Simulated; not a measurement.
The calculation used an electronic-structure code, DFT PBE, scalar-relativistic, plane waves, PAW. All cells share a 420 eV cutoff and Γ-centred k meshes spaced at most about 0.3 Å⁻¹ (about 0.25 or finer for metals, 2π included). No spin polarisation.

All energies are static (0 K, no zero-point motion).

Compare these two cells of Sr2Ca, each relaxed at this level.

A.

```cif
data_structure
_symmetry_space_group_name_H-M 'Fm-3m'
_symmetry_Int_Tables_number 225
_cell_length_a 9.1016
_cell_length_b 9.1016
_cell_length_c 9.1016
_cell_angle_alpha 90.000
_cell_angle_beta 90.000
_cell_angle_gamma 90.000
_cell_volume 753.98
loop_
_atom_site_label
_atom_site_type_symbol
_atom_site_symmetry_multiplicity
_atom_site_Wyckoff_symbol
_atom_site_fract_x
_atom_site_fract_y
_atom_site_fract_z
_atom_site_occupancy
Sr1 Sr 8 c 0.25000 0.25000 0.75000 1
Ca1 Ca 4 a 0.00000 0.00000 0.00000 1
```

B.

```cif
data_structure
_symmetry_space_group_name_H-M 'P6/mmm'
_symmetry_Int_Tables_number 191
_cell_length_a 6.6491
_cell_length_b 6.6491
_cell_length_c 3.9448
_cell_angle_alpha 90.000
_cell_angle_beta 90.000
_cell_angle_gamma 120.000
_cell_volume 151.03
loop_
_atom_site_label
_atom_site_type_symbol
_atom_site_symmetry_multiplicity
_atom_site_Wyckoff_symbol
_atom_site_fract_x
_atom_site_fract_y
_atom_site_fract_z
_atom_site_occupancy
Sr1 Sr 2 d 0.33333 0.66667 0.50000 1
Ca1 Ca 1 a 0.00000 0.00000 0.00000 1
```

Task: Which is lower in energy, and by how much?

Result: B is lower, by 282 meV/atom. A has the fluorite type, space group Fm-3m (No. 225), 62.8 Å³/atom and no gap on its mesh; B has space group P6/mmm (No. 191), 50.3 Å³/atom and no gap. Counting all near atoms (those within 1.25 times the shortest distance at each site; a plus sign parts nearer from farther groups), A has Sr 4+6, Ca 8 and B has Sr 11, Ca 14. The denser one is the lower, and pressure would at first widen the difference. Even the lower one lies +0.08 eV/atom against the reference forms of the elements (uncorrected), so neither is stable at this level. In A, Sr has 4 Ca at 3.94 Å and 6 Sr at 4.55 Å; around Ca lie 8 Sr at 3.94 Å. In B, around Sr lie 5 Sr at 3.84–3.94 Å and 6 Ca at 4.32 Å; around Ca lie 2 Ca at 3.94 Å and 12 Sr at 4.32 Å. Both come from invented guesses.

Cells relaxed within their symmetry can be saddle points.
